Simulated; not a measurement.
YP built on the zincblende prototype, relaxed with r2SCAN in a plane-wave code. It is cubic, F-43m (No. 216); conventional cell a = 6.290 Å, 31.10 Å³ an atom. Around Y lie 4 P at 2.72 Å; around P lie 4 Y at 2.72 Å.

The axes x, y and z are those of this cell:
```
CELL_PARAMETERS angstrom
0.00000 3.14490 3.14490
3.14490 0.00000 3.14490
3.14490 3.14490 0.00000
ATOMIC_POSITIONS crystal
Y 0.00000 0.00000 0.00000
P 0.25000 0.25000 0.25000
```

Unstrained: PBE gives a direct gap of 1.642 eV at X. The lowest empty level at W lies only 27 meV higher, so the place of the conduction bottom isn't settled. With r2SCAN the gap is 1.939 eV and direct, at X. The lowest empty level at W lies only 36 meV higher, so the place of the conduction bottom isn't settled. The HSE06 gap is direct at X: 2.373 eV. Meshes: PBE 8×8×8, r2SCAN 8×8×8, HSE06 6×6×6. Strains are changes of length per length, and xy shears are angles. After each strain the atoms were relaxed again with r2SCAN within the symmetry that the strain leaves, so tilts or polar shifts that break it weren't tested; points keep the names that they have in the unstrained zone. Under uniaxial strain the other axes carry as much stress as the strained one: the cell is very soft in shear and may be mechanically unstable. (Calculated; spin-unpolarised; the phase may be known or hypothetical.)

**Question.** One strain changed the r2SCAN stress by xx -1.07, yy -1.07, zz -1.07, xy +0.53, xz +0.53, yz +0.53 GPa (compression positive) and the gap by -0.047 eV (PBE), -0.052 eV (r2SCAN), -0.066 eV (HSE06). Which kind of strain was it, and roughly how large?

**Answer.** Epitaxial +2.5 % in the plane normal to [111], free normal strain -3.32 %. The pattern of the stress gives the kind; the size needs the stiffness, so it is an estimate.

**Question.** Apply uniaxial +2.5 % along [111], other directions held. How far does the gap move, against the unstrained cell?

**Answer.** PBE: the gap goes from 1.642 to 1.630 eV (-0.012 eV). r2SCAN: the gap goes from 1.939 to 1.924 eV (-0.015 eV). HSE06: the gap goes from 2.373 to 2.355 eV (-0.018 eV). The r2SCAN energy rises by 5.0 meV an atom.

**Question.** Apply uniaxial -4.0 % along z, other directions held. How far does the gap move, against the unstrained cell?

**Answer.** PBE: the gap goes from 1.642 to 1.485 eV (-0.157 eV). r2SCAN: the gap goes from 1.939 to 1.781 eV (-0.158 eV). HSE06: the gap goes from 2.373 to 2.203 eV (-0.170 eV). The r2SCAN energy rises by 9.8 meV an atom.

**Question.** Apply xy shear, engineering strain (angle) +2.5 %. How far does the gap move, against the unstrained cell?

**Answer.** PBE: the gap goes from 1.642 to 1.580 eV (-0.062 eV). r2SCAN: the gap goes from 1.939 to 1.873 eV (-0.066 eV). HSE06: the gap goes from 2.373 to 2.301 eV (-0.072 eV). The r2SCAN energy rises by 0.9 meV an atom.

**Question.** One strain changed the r2SCAN stress by xx +0.70, yy +0.70, zz +0.02 GPa (compression positive) and the gap by -0.214 eV (PBE), -0.220 eV (r2SCAN), -0.232 eV (HSE06). Which kind of strain was it, and roughly how large?

**Answer.** Epitaxial -2.0 % in the xy plane, free normal strain +3.13 %. The pattern of the stress gives the kind; the size needs the stiffness, so it is an estimate.

The meshes of the hybrids are coarse, so their gaps aren't converged to the digits shown.

Wall-clock times with 2 atoms in the input: PBE single point (6 runs), 2 to 4.6 s each; r2SCAN single point (6 runs), 4.5 to 10 s each; HSE06 single point (6 runs), 78 s to 2.1 min each. They ran on 4 threads of Intel Xeon at 2.5 GHz (Skylake/Cascade Lake). Launch command: `dft run input.yaml --threads 4 --pin off --max-ram 4608MiB --backend cpu --events-out ev --progress --plain --runs-dir out`. This isn't a like-for-like benchmark. The hosts were shared with other jobs. The program was a development build.
